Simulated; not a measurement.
This trial cell of Al6O was written down by chemical analogy (P3m1, No. 156). Its size is a guess.

```cif
data_structure
_symmetry_space_group_name_H-M 'P 1'
_symmetry_Int_Tables_number 1
_cell_length_a 2.8600
_cell_length_b 2.8600
_cell_length_c 14.3500
_cell_angle_alpha 90.000
_cell_angle_beta 90.000
_cell_angle_gamma 120.000
_cell_volume 101.65
loop_
_atom_site_label
_atom_site_type_symbol
_atom_site_fract_x
_atom_site_fract_y
_atom_site_fract_z
_atom_site_occupancy
Al1 Al 0.33333 0.66667 0.05600 1
Al2 Al 0.00000 0.00000 0.87100 1
Al3 Al 0.66667 0.33333 0.70800 1
Al4 Al 0.00000 0.00000 0.38200 1
Al5 Al 0.33333 0.66667 0.54500 1
Al6 Al 0.66667 0.33333 0.21900 1
O1 O 0.00000 0.00000 0.00000 1
```

Level of theory: DFT PBE, scalar-relativistic, plane waves, PAW. Cutoff 420 eV, Gaussian smearing, Γ-centred meshes. Cell and atoms relax first on a coarse mesh, the cell is then made exact in the group found at 0.06 to 0.08 Å, and last on a converged mesh; the steps can't lower the symmetry of their start. No spin polarisation.

A guess keeps its type if space group and coordination stay and the shape of the cell changes little (axis ratios within about 15 %, angles within 6°); the volume may change.

**Question.** Will the relaxed cell still be of the starting type?

**Answer.** It keeps its type. The symmetry stays P3m1 (No. 156). The volume per atom grows by 2.8 %, from 14.5 to 14.9 Å³. The shortest distance goes from 1.84 Å (Al–O) to 1.92 Å (Al–O). The ratio c/a of the conventional cell changes by a factor of 1.00. Counting neighbours within 15 % of an atom's shortest distance, the start has Al 1/3/12, O 4 and the end Al 1/3/12, O 4.

The zero of energy is the elements' standard structures at the same level (O₂ as a molecule); no fitted shifts are applied.

**Question.** At what energy does it end?

**Answer.** −0.58 eV/atom. Whether it is stable depends on the other phases of the system, which aren't compared here.

The last run used a 12×12×2 mesh (in the run's order of axes) for its 7-atom cell and Gaussian smearing of 0.10 eV. A later test with randomly moved atoms came back to the same energy, though modes that don't fit the test's cell weren't probed.

In counts of neighbours, a slash parts the counts of unlike sites.

Wall-clock times with 7 atoms in the input, where recorded: PBE single point (2 runs), 7.4 to 7.5 s each; PBE cell relaxation (2 runs), 12 to 29 s each. They ran on one thread of Intel Xeon 6975P-C (Granite Rapids). Launch command: `dft run input.yaml --threads 1 --pin off --max-ram 2560MiB --backend cpu --events-out ev --progress --plain --runs-dir out`. This isn't a like-for-like benchmark. The hosts were shared, and the program was a development build.
